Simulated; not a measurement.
# Computed Hubbard U of RbGdS$_{2}$ under several protocols (linear response)

```cif
data_structure
_symmetry_space_group_name_H-M 'R-3m:H'
_symmetry_Int_Tables_number 166
_cell_length_a 4.1073
_cell_length_b 4.1073
_cell_length_c 22.9303
_cell_angle_alpha 90.000
_cell_angle_beta 90.000
_cell_angle_gamma 120.000
_cell_volume 335.00
loop_
_atom_site_label
_atom_site_type_symbol
_atom_site_symmetry_multiplicity
_atom_site_Wyckoff_symbol
_atom_site_fract_x
_atom_site_fract_y
_atom_site_fract_z
_atom_site_occupancy
Rb1 Rb 3 b 0.66667 0.33333 0.83333 1
Gd1 Gd 3 a 0.00000 0.00000 0.00000 1
S1 S 6 c 0.33333 0.66667 0.93485 1
```

Plane waves and PAW, scalar-relativistic (no spin–orbit coupling), 6×6×6 k-mesh, space group R-3m; spin: collinear, parallel start. U acts on the Gd 4f shell and is computed by perturbation theory on the q mesh given, once.

Problem. What U results, and how much does the protocol matter?

Solution. 
```csv
functional,mode,start,q mesh,projectors,cutoff (eV),U (eV),occupation in the last response cycle,gap with U,largest moment with U (μB)
PBE,one shot,U = 0,2×2×2,all electron orthogonalised atomic,420,Gd 4f: 5.49,7.12,2.02 eV,6.98
PBE,one shot,U = 0,1×1×1,all electron orthogonalised atomic,420,Gd 4f: 5.23,7.12,2.02 eV,6.98
PBE,one shot,U = 0,2×2×2,atomic,420,Gd 4f: 3.65,7.16,2.00 eV,6.97
```

U is the difference of the inverse responses of the shell's occupation to a shift of its level, χ0⁻¹ − χ⁻¹. For the run that gives 3.65 eV: 1/(-0.1099) − 1/(-0.07838) = -9.10 + 12.76 = 3.66 eV (rounding, and the run's inverting the responses of all sites together, shift the last digit). χ0 is the response at fixed potentials; the self-consistent χ is smaller in size, because the electrons' repulsion opposes the change. With all else alike, changing the q mesh from 2×2×2 to 1×1×1 moves U by -0.26 eV; changing the projectors from all electron orthogonalised atomic to atomic moves U by -1.84 eV. The values for Gd 4f spread over 1.8 eV, so a U holds for its own projectors and protocol alone. Of 5 runs of this kind 2 are left out: 2 are in doubt (a U out of range, a response too weak to invert, a state that may not be the lowest or a known fault).

Caveats: U still moves with the q mesh, and no finer one shows it settled; near a full or half-full shell U depends strongly on the state from which it is measured; only parallel moments were run, and the real order may differ; the cell was built on a prototype listed for this compound, which may not be its ambient form.

The occupations and moments describe essentially the same Gd³⁺ 4f⁷ ion in all three runs, so the spread in U reflects how the shell is probed rather than a change of valence. With one spin channel filled and the other empty, a shift of the 4f level can move little charge, and what does respond comes largely through weak mixing with S 3p. Inverting such small responses magnifies modest differences in how the projectors count ligand tails. The slightly larger occupation with plain atomic projectors, 7.16 against 7.12, suggests that they include more of this overlap charge.

The gap hardly notices: it stays between 2.00 and 2.02 eV while U runs from 3.65 to 5.49 eV. This suggests band edges of mainly S 3p and Gd 5d character, with the filled and empty 4f states lying away from them. The steady gap and moment therefore can't serve as evidence for any one of these U values; the energies of the 4f levels themselves would be a more telling test.

Cost: 3 timed runs behind this (inputs of 4 atoms) needed 29 to 84 s of wall time each, on 4 threads of Arm Neoverse V1. Launch command: `dft run input.yaml --threads 4 --pin off --max-ram 6144MiB --backend cpu --events-out ev --progress --plain --runs-dir out`. The hosts were shared, so the times are rough. The program was a development build.
